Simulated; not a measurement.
Computed with DFT PBE, scalar-relativistic, plane waves, PAW. Settings: cutoff 420 eV, Γ-centred meshes spaced at most about 0.3 Å⁻¹, and about 0.25 Å⁻¹ or finer for metals (2π included), Gaussian smearing. No spin polarisation.

Each guess is relaxed in cell and atoms at zero pressure, on a coarse mesh first where it starts far from rest and then on a converged one. The steps can't lower the symmetry of the start, but it can rise. Energies are static (0 K, no zero-point motion).

Two unrelaxed guesses for AlGa5Sb6:

A.

```yaml
crystal:
  lattice:
    - [4.07367, 0.00000, 0.00000]
    - [-2.03684, 3.52790, 0.00000]
    - [0.00000, 0.00000, 20.10498]
  atoms:
    - { symbol: Al, position: [0.66667, 0.33333, 0.16679] }
    - { symbol: Ga, position: [0.66667, 0.33333, 0.50013] }
    - { symbol: Ga, position: [0.66667, 0.33333, 0.83346] }
    - { symbol: Ga, position: [0.33333, 0.66667, 0.00013] }
    - { symbol: Ga, position: [0.33333, 0.66667, 0.33346] }
    - { symbol: Ga, position: [0.33333, 0.66667, 0.66679] }
    - { symbol: Sb, position: [0.66667, 0.33333, 0.29157] }
    - { symbol: Sb, position: [0.66667, 0.33333, 0.62491] }
    - { symbol: Sb, position: [0.66667, 0.33333, 0.95824] }
    - { symbol: Sb, position: [0.33333, 0.66667, 0.12491] }
    - { symbol: Sb, position: [0.33333, 0.66667, 0.45824] }
    - { symbol: Sb, position: [0.33333, 0.66667, 0.79157] }
```

B.

```yaml
crystal:
  lattice:
    - [4.08373, 0.00000, 0.00000]
    - [0.00000, 4.08373, 0.00000]
    - [0.00000, 0.00000, 17.32579]
  atoms:
    - { symbol: Al, position: [0.00000, 0.00000, 0.00000] }
    - { symbol: Ga, position: [0.00000, 0.00000, 0.66667] }
    - { symbol: Ga, position: [0.50000, 0.50000, 0.83333] }
    - { symbol: Ga, position: [0.50000, 0.50000, 0.16667] }
    - { symbol: Ga, position: [0.00000, 0.00000, 0.33333] }
    - { symbol: Ga, position: [0.50000, 0.50000, 0.50000] }
    - { symbol: Sb, position: [0.50000, 0.00000, 0.75000] }
    - { symbol: Sb, position: [0.00000, 0.50000, 0.91667] }
    - { symbol: Sb, position: [0.50000, 0.00000, 0.08333] }
    - { symbol: Sb, position: [0.00000, 0.50000, 0.25000] }
    - { symbol: Sb, position: [0.50000, 0.00000, 0.41667] }
    - { symbol: Sb, position: [0.00000, 0.50000, 0.58333] }
```

Question: Do they relax into the same structure? If not, which is lower?

Answer: No. B ends lower, by 11 meV/atom. A: P3m1 at 24.1 Å³/atom → P3m1 at 30.0 Å³/atom; B: P-4m2 at 24.1 Å³/atom → P-4m2 at 30.0 Å³/atom. Counting Sb atoms around Al and Ga (those within 1.25 times the shortest such distance or 1.15 times the sum of covalent radii, 1.27 where that leaves under three), the end of A and the end of B both have Al 4, Ga 4. End of A. Conventional cell: a = 4.381 Å, c = 21.662 Å. Al has 4 Sb at 2.69–2.71 Å; around Ga on its first site lie 4 Sb at 2.69–2.70 Å; Sb on its first site is surrounded by 3 Al at 2.69 Å and 1 Ga at 2.70 Å; 9 more sites not described. End of B. Conventional cell: a = 4.398 Å, c = 18.631 Å. Al has 4 Sb at 2.69 Å; Ga on a site of symmetry 2mm has 4 Sb at 2.69 Å; Sb on its first site has 4 Ga at 2.69 Å; 4 more sites not described.

Ends held by symmetry can be saddle points. The k mesh leaves some 4 meV/atom of noise in the energy of each metallic cell. Spin–orbit coupling, which can matter for Sb, is left out.
